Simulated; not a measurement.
**CdBiSe2I: reading a single point**

```
Bi Cd I Se
1.0
    -0.01646    4.21304    0.00201
     7.02272   -2.13333    0.00767
     0.14785   -0.00550  -10.04581
Bi Cd I Se
2 2 2 4
Direct
  0.33402 0.50233 0.29502
  0.67866 0.45030 0.67172
  0.95674 0.98975 0.50028
  0.02698 0.03394 0.01113
  0.35697 0.72978 0.91955
  0.62595 0.29716 0.06028
  0.98646 0.85208 0.30866
  0.01967 0.15672 0.75872
  0.36762 0.75488 0.54165
  0.70298 0.26972 0.44167
```

The numbers come from plane-wave PAW DFT: r2SCAN, no spin polarisation, 500 eV, 5×3×2 (shifted by 0.5, 0.5, 0 steps) k points, fermi-dirac occupations (width 0.0146 eV). Nothing was relaxed.

(1) Is it stable against the elements?

(2) Describe some of the short contacts.

(3) Where is the largest force?

(4) Is the cell too large or too small?

(5) Which orbitals make up the band edges?

(6) Metal or insulator? Give the gap.

Origin: a known structure type with other elements, at an estimated volume, so it need not be a known compound. Caveats: an odd or shifted mesh can miss the band edges, so this level's true gap may be smaller; no spin-orbit coupling, which can shift this gap by tenths of an eV; atoms or cell far from equilibrium.

Answers

(1) -0.22 eV an atom against the elements' usual phases (free molecules for gases, crystals otherwise, with no correction for O₂ or N₂), so it is bound against them; other compounds may still compete. Relaxing would lower it.

(2) Cd–Se at 2.21 Å: least valence density 0.82 e/Å³ and ELF 0.37 there. Bi–Se at 2.70 Å: least valence density 0.44 e/Å³ and ELF 0.45 there. Cd–I at 2.74 Å: least valence density 0.37 e/Å³ and ELF 0.32 there. These are pseudo-fields; inside the PAW spheres they differ from the all-electron ones.

(3) The largest is on Se7: 7.58 eV/Å, components (-2.94, 0.61, 6.96). It makes 172° with the line to a nearest neighbour, Cd3 at 2.21 Å, pointing away from it.

(4) The pressure is 2.2 GPa (compression positive), so with the atoms held at these fractions the cell would first expand; the forces are large, so a full relaxation may end otherwise. The principal stresses -1.1, 2.1, 5.7 GPa differ, so its shape would change too.

(5) Within 0.7 eV of the edges, the states project mainly on Se p (74 %) below the gap and on Bi p (51 %) and Se p (26 %) above it.

(6) The gap on the k mesh is 0.73 eV; the mesh may miss the band edges, so the true gap of this level can be smaller.

Run time: the run behind this (10 atoms in its input) took 1.8 min (wall time) on one thread of Intel Xeon Platinum 8375C (Ice Lake). The command was `dft run input.yaml --threads 1 --pin off --max-ram 2560MiB --backend cpu --events-out ev --progress --plain --runs-dir out`. The host was shared, so the time is rough. The program was a development build.
